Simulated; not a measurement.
Level of theory: DFT PBE, scalar-relativistic, plane waves, PAW. Settings: cutoff 420 eV, Γ-centred meshes spaced at most about 0.3 Å⁻¹, and about 0.25 Å⁻¹ or finer for metals (2π included), Gaussian smearing. No spin polarisation.

Temperature and zero-point effects are left out.

Question: Order these relaxed structures of Be3F2 by energy, lowest first, with the energy over the lowest of them.
1.

```
CELL_PARAMETERS angstrom
1.23962 0.71570 12.25386
-1.23962 0.71570 12.25386
0.00000 -1.43139 12.25386
ATOMIC_POSITIONS crystal
Be 0.80749 0.80749 0.80749
Be 0.19251 0.19251 0.19251
Be 0.00000 0.00000 0.00000
F 0.55028 0.55028 0.55028
F 0.44972 0.44972 0.44972
```

2.

```
CELL_PARAMETERS angstrom
2.51255 0.00000 0.00000
-1.25627 2.17593 0.00000
0.00000 0.00000 9.06922
ATOMIC_POSITIONS crystal
Be 0.66667 0.33333 0.29401
Be 0.33333 0.66667 0.70599
Be 0.00000 0.00000 0.50000
F 0.33333 0.66667 0.19354
F 0.66667 0.33333 0.80646
```

Answer: 2 (0 meV/atom), 1 (160 meV/atom). Forms: cell 2 P-3m1; cell 1 R-3m. Counting F atoms around Be (those within 1.25 times the shortest such distance or 1.15 times the sum of covalent radii; a plus sign parts nearer from farther groups; the shortest distance is added where it is long for a bond; a slash parts the counts of unlike sites): cell 2 has Be 3/6 from 3.1 Å; cell 1 has Be 3/6+6 from 4.5 Å. Both come from invented guesses.

No dispersion correction is applied, so the spacing and binding between layers, chains or molecules are poorly described (P-3m1, R-3m), and this can change margins and order among such cells. Cells relaxed within their symmetry can be saddle points. Some structure types and database cells were kept out of the candidates from the start, so a known form may be missing.
